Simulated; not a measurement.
## What TiAl (Pm-3m) distorts into

Aim: this structure of TiAl (Pm-3m) is to be tested for unstable modes, and one is followed downhill.

Calculated with an electronic-structure code; DFT LDA, scalar-relativistic, plane waves, PAW.

The database entry behind the starting cell lists a temperature of 1381 K, so it need not match the best structure at ambient conditions.

## Step 1: The starting structure

Symmetry: Pm-3m, No. 221, cubic system. The conventional cell has a = 3.124 Å, b = 3.124 Å, c = 3.124 Å, α = 90.00°, β = 90.00°, γ = 90.00°. Nearest to Ti lie 8 Al at 2.71 Å. Al has 8 Ti at 2.71 Å nearest. Farther neighbours are not listed.

## Step 2: Response at finite wavevector

The cell comes from relaxations at this level that are not shown. Stability and thermal properties need the whole zone. Linear response on a 4×4×4 q mesh gives force constants as far as a supercell of that size would.

File input.yaml:

```yaml
crystal:
  lattice:
    - [3.1242198621, 0.0, 0.0]
    - [0.0, 3.1242198621, 0.0]
    - [0.0, 0.0, 3.1242198621]
  atoms:
    - { symbol: Ti, position: [0.5, 0.5, 0.5] }
    - { symbol: Al, position: [0.0, 0.0, 0.0] }
kpoints:
  mp_grid: { grid: [16, 16, 16] }
hamiltonian:
  xc: lda
scf:
  occupations: { method: methfessel_paxton, width: 0.2 }
output:
  eigenvalues: true
phonons:
  method: dfpt
  qmesh: [4, 4, 4]
  temperatures: { t_max: 1000, t_step: 50 }
  qpath:
    path:
      - [[0.0, 0.0, 0.0], [0.0, 0.5, 0.0], [0.5, 0.5, 0.0], [0.0, 0.0, 0.0], [0.5, 0.5, 0.5], [0.0, 0.5, 0.0]]
      - [[0.5, 0.5, 0.5], [0.5, 0.5, 0.0]]
    npoints: 10
```

Command:

```sh
$ dft run input.yaml --threads 4 --pin off --max-ram 7168MiB --backend cpu --events-out ev --progress --plain --runs-dir out
```

Numbers of over 12 decimals in the logs are rounded to 6 here.

Log:

```text
Engine: dft, aarch64-unknown-linux-gnu
Pseudopotentials: kind: paw
Pseudopotential: Ti, paw, valence charge 12, recommended cutoff 420 eV (normal), Ti.paw
Pseudopotential: Al, paw, valence charge 3, recommended cutoff 420 eV (normal), Al.paw
Functional definition: SPW92
  exchange = slater_x
  correlation = pw_c
Crystal: 2 atoms, lattice volume = 30.495 Å³
Basis set: ecut = 420 eV, 619 PW (Γ), exchange–correlation on 48×48×48 points (8 copies of the dense FFT grid, shifted against one another)
Bands: 12, of which v1, the nominal top of the filled ones, is band 8 counted from 1 (7 counted from 0)
Symmetry: 48 space group operations
k-points: 165 of 4096
Non-local potential: Ti, projectors of the file, l = 0: 3, l = 1: 2, l = 2: 3, l = 3: 1
Non-local potential: Al, projectors of the file, l = 0: 2, l = 1: 2, l = 2: 1
PAW form: soft (Blöchl's): semilocal exchange-correlation on the pseudo side does not see the compensation charge
PAW frozen core: Ti, regenerated for the run's functional, and the local potential with it (the file was generated under x = pbe(κ = 0.804, μ = 0.219515), c = pbe(β = 0.066725))
PAW frozen core: Al, regenerated for the run's functional, and the local potential with it (the file was generated under x = pbe(κ = 0.804, μ = 0.219515), c = pbe(β = 0.066725))
PAW one-centre angular grid: Ti, 590 points (default); XC on 64 Gauss nodes
PAW one-centre angular grid: Al, 110 points (default); XC on 64 Gauss nodes
Initial density: superposition of atomic densities (neutral atoms: chi_scale 0, normalization atom), corrected by the library's trained network
Initial wavefunctions: pseudopotential atomic-orbital guess
Functional: x = slater, c = lda
SCF iter   1: F=—  HF=-2963.745154 eV  |F-HF|=—  |Δ(HF+E_count)|=         —  Δρ=8.54e-3  dr2=3.36e-2  ethr=1.77e-3  ⟨swp⟩=5.0  Hψ=10186  notcnv=0
preconditioner: auto → none  [metal: Δε(μ)=0.009 eV  Ē_g=5.461 eV  σ=0.200 eV  W_gap=0.04  n_scr=6 (ndim 8)  ℏωp=17.8 eV  f_vac=0.000  D(μ)=2.51/eV (n_scr^D=26)  sad-step TF]
SCF iter   2: F=—  HF=-2963.741270 eV  |F-HF|=—  |Δ(HF+E_count)|=   3.88e-3  S|Δr|=    0.00e0  Δρ=5.92e-3  dr2=1.77e-2  ethr=2.24e-4  ⟨swp⟩=1.0  Hψ=3300  notcnv=0
SCF iter   3: F=—  HF=-2963.737111 eV  |F-HF|=—  |Δ(HF+E_count)|=   4.16e-3  S|Δr|=    0.00e0  Δρ=5.34e-4  dr2=2.65e-5  ethr=1.18e-4  ⟨swp⟩=2.0  Hψ=2302  notcnv=0
SCF iter   4: F=—  HF=-2963.737129 eV  |F-HF|=—  |Δ(HF+E_count)|=   1.74e-5  S|Δr|=    0.00e0  Δρ=5.48e-5  dr2=7.93e-7  ethr=1.77e-7  ⟨swp⟩=2.4  Hψ=2932  notcnv=0
SCF iter   5: F=—  HF=-2963.737127 eV  |F-HF|=—  |Δ(HF+E_count)|=   1.85e-6  S|Δr|=    0.00e0  Δρ=1.33e-5  dr2=4.66e-8  ethr=5.28e-9  ⟨swp⟩=2.5  Hψ=3227  notcnv=0
SCF iter   6: F=—  HF=-2963.737127 eV  |F-HF|=—  |Δ(HF+E_count)|=   1.54e-8  S|Δr|=    0.00e0  Δρ=1.06e-6  dr2=6.30e-10  ethr=3.11e-10  ⟨swp⟩=2.3  Hψ=3157  notcnv=0
SCF iter   7: F=—  HF=-2963.737127 eV  |F-HF|=—  |Δ(HF+E_count)|=  2.01e-10  S|Δr|=    0.00e0  Δρ=1.51e-7  dr2=1.04e-11  ethr=4.20e-12  ⟨swp⟩=2.1  Hψ=2509  notcnv=0
SCF iter   8: F=-2963.737127 eV  HF=-2963.737127 eV  |F-HF|=1.82e-12  |Δ(HF+E_count)|=  1.82e-12  S|Δr|=    0.00e0  Δρ=1.26e-8  dr2=7.71e-14  ethr=1.00e-12  ⟨swp⟩=4.6  Hψ=6135  notcnv=0
the search or the solves at the SCF's close seem to have found levels that the self-consistency loop had missed (the run counts 1). By its estimate they hold under 1e-12 electrons; where the run keeps them, the occupations were computed again with them
SCF 1 converged in 8 iterations: F = -2963.737127 eV  dr2 = 7.71e-14
  greatest PAW one-centre occupation: 0.999 electrons in one spin orbital (limit 2), on the Ti atom at site 0 (counted from 0), in its partial waves of l = 0
phonons: the bands overlap, so this run is a metal and interpolates without the dipole-dipole term. If the crystal is really an insulator or semiconductor, its LO-TO splitting is missing
NSCF: frozen V_eff on 165 k-points
NSCF: frozen V_eff on 405 k-points
DFPT response loops at q = (0, 0, 0) (fractional): preconditioner auto → Kerker (q_TF=auto, 2.424 Å⁻¹) (partly filled bands, converged f_vac=0.000); β = 1.00, the filter's whole step (`scf.mixing.beta` (0.50) is not read by the response loops under this deck's `scf.mixing.preconditioner`; to damp them name `kerker` or `kerker_dos`, under which they read `scf.mixing.beta`, and type it under 1.00, their step now; both keys bind the ground state too); Broyden in place of MSR1
NSCF: frozen V_eff on 2592 k-points
DFPT response loops at q = (0, 0, 0.25) (fractional): mixed as the last ones told, above
NSCF: frozen V_eff on 1458 k-points
DFPT response loops at q = (0, 0, -0.5) (fractional): mixed as the last ones told, above
NSCF: frozen V_eff on 4608 k-points
DFPT response loops at q = (0, 0.25, 0.25) (fractional): mixed as the last ones told, above
NSCF: frozen V_eff on 2592 k-points
DFPT response loops at q = (0, 0.25, -0.5) (fractional): mixed as the last ones told, above
NSCF: frozen V_eff on 1458 k-points
DFPT response loops at q = (0, -0.5, -0.5) (fractional): mixed as the last ones told, above
NSCF: frozen V_eff on 4352 k-points
DFPT response loops at q = (0.25, 0.25, 0.25) (fractional): mixed as the last ones told, above
NSCF: frozen V_eff on 4608 k-points
DFPT response loops at q = (0.25, 0.25, -0.5) (fractional): mixed as the last ones told, above
NSCF: frozen V_eff on 2592 k-points
DFPT response loops at q = (0.25, -0.5, -0.5) (fractional): mixed as the last ones told, above
NSCF: frozen V_eff on 810 k-points
DFPT response loops at q = (-0.5, -0.5, -0.5) (fractional): mixed as the last ones told, above
SCF converged after 8 iterations
Stability not checked: this state was not tested for a lower state beside it, because cold or Methfessel-Paxton smearing, or corrected tetrahedra, fill the levels in a way that the test cannot read (fill_not_monotonic; see scf.lower_state_search)
Free energy (F): -2963.737127 eV
Harris-Foulkes:  -2963.737127 eV  (|F-HF|=1.82e-12)
Internal energy: -2963.734004 eV  (E = F + TS)
E sigma→0 (E₀):  -2963.736346 eV
Entropy (-TS):   -0.003122 eV (-1.561 meV/atom)
Fermi energy:    11.874417 eV
--- Per-component energies (eV) ---
  E_band       = -152.902420
  E_kinetic    = 298.568270
  E_local      = -999.562513  (includes V_loc(G=0)·N_el)
  E_nonlocal   = 24.134954
  E_hartree    = 426.655434
  E_xc         = -137.244378
  E_vxc        = -152.529179  (∫ρ·V_xc dr)
  E_paw        = -1443.199509  (= ΣΔE_a)
  E_vpaw       = -176.824910  (= ΣTr[D̂ρ^β])
  E_aug_tail   = 0.000099  (compensation charges beyond the density's cutoff)
  E_ewald      = -1133.468028
  E_core_change = 0.381667  (= ΣΔE_core)
  E_smearing   = -0.003122  (= −TS)
  E_closure    = 0.000000  (closes the sum)
  Σ components = -2963.737127   (vs F -2963.737127, Δ=0.00e0)
--- Band table (eV; the first three rows and the last of 165) ---
  k-point 0: bands = [... 4 lower, 2.4397, 10.3302, 10.3302, 13.7448, 13.7448, 13.7448, 16.5422, 16.5422]
  k-point 1: bands = [... 4 lower, 2.5050, 10.3038, 10.3600, 13.6278, 13.6278, 13.7531, 16.2658, 16.7047]
  k-point 2: bands = [... 4 lower, 2.6995, 10.1963, 10.4468, 13.3439, 13.3439, 13.7768, 15.6783, 17.1271]
  k-point 164: bands = [... 4 lower, 8.6310, 8.6310, 8.6310, 12.7342, 14.8850, 14.8850, 15.0034, 15.0034]
--- Phonons (Γ-DFPT): 2 representative perturbations + reference (Σ response iterations 6) ---
  ASR residual: 4.707e-6 → 0.000e0 eV/Å²; symmetrization residual: 4.220e-7 eV/Å²
  ASR residual per site (eV/Å²): 4.71e-6 3.95e-7
  Γ frequencies (cm⁻¹): 0.00 0.00 0.00 327.68 327.68 327.68
--- Phonons (arbitrary-q DFPT): 10 irreducible q on the 4×4×4 mesh ---
  q = [0.0000, 0.0000, 0.0000] (star 1, of the zone-centre solve; hermiticity 1.24e-7, symmetrization 2.69e-13): -0.00 -0.00 0.00 327.68 327.68 327.68
  q = [0.0000, 0.0000, 0.2500] (star 6, 4 solved perturbations in 4032 linear systems a pass and spin channel, the states on 1296 of 4096 k-point pairs; hermiticity 1.93e-7, symmetrization 6.32e-13): 113.09 113.09 129.64 310.20 310.20 310.26
  q = [0.0000, 0.0000, -0.5000] (star 3, 4 solved perturbations in 2268 linear systems a pass and spin channel, the states on 729 of 4096 k-point pairs; hermiticity 3.77e-14, symmetrization 5.90e-13): 209.06 209.06 216.61 265.46 268.49 268.49
  q = [0.0000, 0.2500, 0.2500] (star 12, 4 solved perturbations in 7056 linear systems a pass and spin channel, the states on 2304 of 4096 k-point pairs; hermiticity 3.97e-7, symmetrization 1.43e-14): -77.91 151.05 217.13 272.79 302.25 347.34
  q = [0.0000, 0.2500, -0.5000] (star 12, 6 solved perturbations on 1296 of 4096 k-point pairs; hermiticity 2.17e-7, symmetrization 8.16e-15): 69.52 108.54 211.79 276.46 329.04 331.79
  q = [0.0000, -0.5000, -0.5000] (star 3, 4 solved perturbations in 2268 linear systems a pass and spin channel, the states on 729 of 4096 k-point pairs; hermiticity 4.61e-7, symmetrization 3.90e-14): -126.94 -126.94 215.58 288.64 350.10 350.10
  q = [0.2500, 0.2500, 0.2500] (star 8, 2 solved perturbations on 2176 of 4096 k-point pairs; hermiticity 1.29e-7, symmetrization 6.13e-13): 105.27 105.27 187.67 305.12 321.27 321.27
  q = [0.2500, 0.2500, -0.5000] (star 12, 4 solved perturbations in 7056 linear systems a pass and spin channel, the states on 2304 of 4096 k-point pairs; hermiticity 2.92e-7, symmetrization 6.75e-13): 109.63 112.85 215.14 268.06 327.05 336.02
  q = [0.2500, -0.5000, -0.5000] (star 6, 4 solved perturbations in 4032 linear systems a pass and spin channel, the states on 1296 of 4096 k-point pairs; hermiticity 1.57e-8, symmetrization 2.55e-13): 61.78 61.78 225.08 266.35 320.99 320.99
  q = [-0.5000, -0.5000, -0.5000] (star 1, 2 solved perturbations on 405 of 4096 k-point pairs; hermiticity 1.12e-13, symmetrization 2.94e-12): 195.44 195.44 195.44 244.64 244.64 244.64
  sum rule: each row above includes the acoustic sum rule's correction from the zone centre's row sums; it moved no ω² by more than (0.16 cm⁻¹)²
  mesh force constants: q→R imaginary residual 4.30e-18; ASR residual 4.707e-6 → 0.000e0 eV/Å²; symmetrization residual 3.553e-15 eV/Å²
  interpolated dispersion: 62 rows × 6 modes
  density of states and harmonic sums: on the 20×20×20 q-mesh, interpolated from the force constants of a 4×4×4 supercell (no non-analytic term)
  largest difference from the sums on the solved wave vectors: F 1.14e-2 eV, S 2.19e-5 and C_V 1.05e-5 eV/K
  zero-point energy: 0.080692 eV/cell   skipped modes (ω ≤ 0): 135, of them read as no rigid motion or as one in doubt: 132 (4.498e-1 modes/cell left out, lowest -126.94 cm⁻¹)   left out of the sums: 7.50e-2 of the cell's modes: C_V's classical limit lies that fraction below 3 k_B per atom; for a crystal, a wire or a layer, F and S can be off by more, and a phonons.interpolated_qmesh denser along its periods is the remedy for the sampling
```

Elapsed: 4.7 min, on 4 threads of Arm Neoverse V2, shared host; peak memory 2.2 GiB; 18 min of CPU time.

Numbers from this step:

| Item | Value |
| --- | --- |
| volume per atom | 15.25 Å³ |
| gap on the k-mesh | 0 eV |
| sum-rule residual before enforcement | 4.71e-6 eV/Å² |
| lowest frequency on the path | -126.9 cm⁻¹ |
| point group | m-3m |
| highest frequency on the path or at a solved wavevector | 352.6 cm⁻¹ |
| highest optical mode at the zone centre (no LO-TO term) | 327.7 cm⁻¹ |
| lowest optical zone-centre mode | 327.7 cm⁻¹ |
| lowest mode on the q mesh (acoustic modes at Γ apart) | -126.9 cm⁻¹ |

Frequencies (cm⁻¹) solved at each irreducible wavevector; negative means imaginary. Frequencies by wavevector, by row:

```
q in reciprocal lattice units  star  mode 1  mode 2  mode 3  mode 4  mode 5  mode 6
                        0 0 0     1       0       0       0   327.7   327.7   327.7
                     0 0 0.25     6   113.1   113.1   129.6   310.2   310.2   310.3
                     0 0 -0.5     3   209.1   209.1   216.6   265.5   268.5   268.5
                  0 0.25 0.25    12   -77.9   151.1   217.1   272.8   302.2   347.3
                  0 0.25 -0.5    12    69.5   108.5   211.8   276.5     329   331.8
                  0 -0.5 -0.5     3  -126.9  -126.9   215.6   288.6   350.1   350.1
               0.25 0.25 0.25     8   105.3   105.3   187.7   305.1   321.3   321.3
               0.25 0.25 -0.5    12   109.6   112.8   215.1   268.1   327.1     336
               0.25 -0.5 -0.5     6    61.8    61.8   225.1   266.4     321     321
               -0.5 -0.5 -0.5     1   195.4   195.4   195.4   244.6   244.6   244.6
```

Interpolated from a 4×4×4 q mesh. Phonon branches along the path, in cm⁻¹:

```
    point  branch 1  branch 2  branch 3  branch 4  branch 5  branch 6
        Γ         0         0         0       328       328       328
  halfway       113       113       130       310       310       310
        X       209       209       217       266       268       268
  halfway        70       108       212       276       329       332
        M      -127      -127       216       289       350       350
  halfway       -78       151       217       273       302       347
        Γ         0         0         0       328       328       328
  halfway       105       105       188       305       321       321
        R       195       195       195       245       245       245
  halfway       110       113       215       268       327       336
        X       209       209       217       266       268       268
jump to R       195       195       195       245       245       245
  halfway        62        62       225       266       321       321
        M      -127      -127       216       289       350       350
```

The phonon branches as a text plot (rows in cm⁻¹):

```
    343 |           ************                    **        ***
    323 |***       *      *    *************       ****      *
    303 |   ***   *        *****    *   *****     *    *    *
    283 |     ** * ********  **      ***    *    *      *  *  ***
    263 |      ****                          *  * ************
    243 |                                     ****        *
    223 |       *   *****    *         *           **    * ******
    203 |      *****     **   *      **       *****  ******
    183 |     *            **           *   **  *      ** *
    163 |    **   *            *           * *         *
    143 |    *    **         *      *    **      *    *    *
    123 |   *      *      *   *            **     ** **
    103 |                       *       *          **       *
     83 |  *                   *
     63 | **        *           ** *   *                     *
     43 | *                          **
     23 |*                       *
      3 |                         * *
    -17 |                        * *
    -37 |           *    *      *
    -57 |            *         *
    -77 |                    **
    -97 |            **   ***                                 *
   -117 |             ****                                     **
         Γ      X      M          Γ            R        X|R     M
```

Symmetry leaves 10 wavevectors to solve. The lowest mode among them, the acoustic zeros apart, lies at q = (0, -0.5, -0.5) and is imaginary, 126.9i cm⁻¹, so the energy falls along it.

## Step 3: The mode frozen in, largest atomic shift 0 Å

The mode followed lies at q = (0, -0.5, -0.5) with frequency 126.9i cm⁻¹ and is 2-fold degenerate, the softest among the wavevectors solved. At small amplitude the distorted cell has space group no. 65 by a symmetry search on the positions. The undistorted cell that holds it gives the zero of energy on the same k mesh.

System of this step: TiAl. It takes space group Pm-3m (No. 221, cubic). Conventional cell: a = 3.124 Å, b = 3.124 Å, c = 3.124 Å, α = 90.00°, β = 90.00°, γ = 90.00°. Nearest to Ti lie 8 Al at 2.71 Å. Al has 8 Ti at 2.71 Å nearest. Farther neighbours are not listed.

File input.yaml:

```yaml
crystal:
  lattice:
    - [-3.1242198621, 0.0, 0.0]
    - [0.0, -3.1242198621, -3.1242198621]
    - [0.0, -3.1242198621, 3.1242198621]
  atoms:
    - { symbol: Ti, position: [0.5, 0.0, 0.5] }
    - { symbol: Ti, position: [0.5, 0.5, 0.0] }
    - { symbol: Al, position: [1.0, 1.0, 0.0] }
    - { symbol: Al, position: [1.0, 0.5, 0.5] }
kpoints:
  mp_grid: { grid: [14, 10, 10] }
hamiltonian:
  xc: lda
scf:
  occupations: { method: methfessel_paxton, width: 0.2 }
output:
  forces: true
  stress: true
  eigenvalues: true
```

Log:

```text
[...]
Crystal: 4 atoms, lattice volume = 60.989 Å³
Basis set: ecut = 420 eV, 1195 PW (Γ)
Bands: 19, of which v1, the nominal top of the filled ones, is band 15 counted from 1 (14 counted from 0)
Symmetry: 32 space group operations
[...]
k-points: 168 of 1400
[...]
--- Band table (eV; the first three rows and the last of 168) ---
  k-point 0: bands = [... 11 lower, 9.8447, 10.3304, 10.3310, 10.3646, 12.5650, 12.5650, 13.7456, 13.7456]
  k-point 1: bands = [... 11 lower, 9.8562, 10.3178, 10.3501, 10.8231, 12.5613, 12.5919, 13.5898, 13.6374]
  k-point 2: bands = [... 11 lower, 9.8896, 10.2800, 10.3912, 11.3365, 12.5569, 12.6704, 13.1665, 13.3906]
  k-point 167: bands = [... 11 lower, 9.8443, 9.8452, 9.8452, 10.3656, 10.3656, 12.5649, 12.5649, 12.5655]
[key lines of the parts left out:]
SCF converged after 6 iterations
Free energy (F): -5927.476264 eV
Fermi energy:    11.876013 eV
P = ⅓ Tr σ = -0.0220 GPa (-0.220 kbar)
```

Run time: 2.2 s. Hardware: 4 threads; peak memory 0.44 GiB.

This step gave:

```
pressure                         : -0.02203 GPa
energy from the undistorted cell : 0 meV/atom
```

The run ends at a pressure of -0.02 GPa.

## Step 4: The mode frozen in, largest atomic shift 0.14 Å

The atoms are moved along the unstable eigenvector, the largest shift by 0.14 Å, with the cell fixed.

input.yaml, the sections that differ from step 3:

```yaml
crystal:
  lattice:
    - [-3.1242198621, 0.0, 0.0]
    - [0.0, -3.1242198621, -3.1242198621]
    - [0.0, -3.1242198621, 3.1242198621]
  atoms:
    - { symbol: Ti, position: [0.5, -0.0224018375, 0.4775981625] }
    - { symbol: Ti, position: [0.5, 0.5224018375, 0.0224018375] }
    - { symbol: Al, position: [1.0, 1.0224055934, -0.0224055934] }
    - { symbol: Al, position: [1.0, 0.4775944066, 0.5224055934] }
# kpoints, hamiltonian, scf, output: as in step 3
```

Log:

```text
[...]
Crystal: 4 atoms, lattice volume = 60.989 Å³
Basis set: ecut = 420 eV, 1195 PW (Γ)
Bands: 19, of which v1, the nominal top of the filled ones, is band 15 counted from 1 (14 counted from 0)
Symmetry: 8 space group operations
[...]
k-points: 248 of 1400
[...]
--- Band table (eV; the first three rows and the last of 248) ---
  k-point 0: bands = [... 11 lower, 9.8226, 10.3425, 10.3765, 10.5564, 12.5059, 12.6225, 13.7025, 13.8014]
  k-point 1: bands = [... 11 lower, 9.7449, 10.3545, 10.4683, 10.8638, 12.5141, 12.6324, 13.6257, 13.7250]
  k-point 2: bands = [... 11 lower, 9.7591, 10.3645, 10.4935, 11.3315, 12.5260, 12.6773, 13.2763, 13.4029]
  k-point 247: bands = [... 11 lower, 9.7156, 9.8372, 9.8870, 10.4421, 10.6767, 12.4626, 12.5962, 12.7095]
[key lines of the parts left out:]
SCF converged after 6 iterations
Free energy (F): -5927.522419 eV
Fermi energy:    11.773190 eV
P = ⅓ Tr σ = 0.3644 GPa (3.644 kbar)
```

Wall time 3.2 s (4 threads); peak memory 0.51 GiB.

This step gave:

```
pressure                         : 0.3644 GPa
energy from the undistorted cell : -11.28 meV/atom
```

The energy, extrapolated to zero smearing, is -11.28 meV/atom against the undistorted cell.

The run ends at a pressure of 0.36 GPa, with forces up to 0.11 eV/Å.

## Step 5: Energy along the mode, all amplitudes (two of the runs are shown above)

An imaginary frequency means negative curvature, so the energy should fall and then rise again as anharmonic terms take over.

Numbers from this step:

```
depth at the lowest point sampled  : 11.28 meV/atom
largest atomic shift at that point : 0.14 Å
```

Energy from the parent against largest atomic shift:

```csv
largest atomic shift (Å),energy from the parent (meV/atom)
0.000,0
0.040,-1.60
0.080,-5.47
0.140,-11.3
0.220,-7.77
0.320,37.7
```

Displacement at unit largest shift by atom:

| atom | x (Å) | y (Å) | z (Å) | size |
| --- | --- | --- | --- | --- |
| Ti1 | 0.00 | 1.00 | 0.00 | 1.00 |
| Ti2 | 0.00 | -1.00 | 0.00 | 1.00 |
| Al3 | 0.00 | 0.00 | -1.00 | 1.00 |
| Al4 | 0.00 | 0.00 | 1.00 | 1.00 |

The lowest of the steps tried is at 0.14 Å, 11.3 meV/atom below the parent; the bottom of the well need not coincide with a step.

(Part 1 of 3 ends here.)

[Logs are printed without paths, hosts, clocks, repeated set-up lines and the standing remarks that a program may print on its own settings, such as how far it seeks lower states.]

[Hosts, paths, dates, database ids (printed as entryN), source tags and the programs' standing remarks are cut or masked in the printed files.]
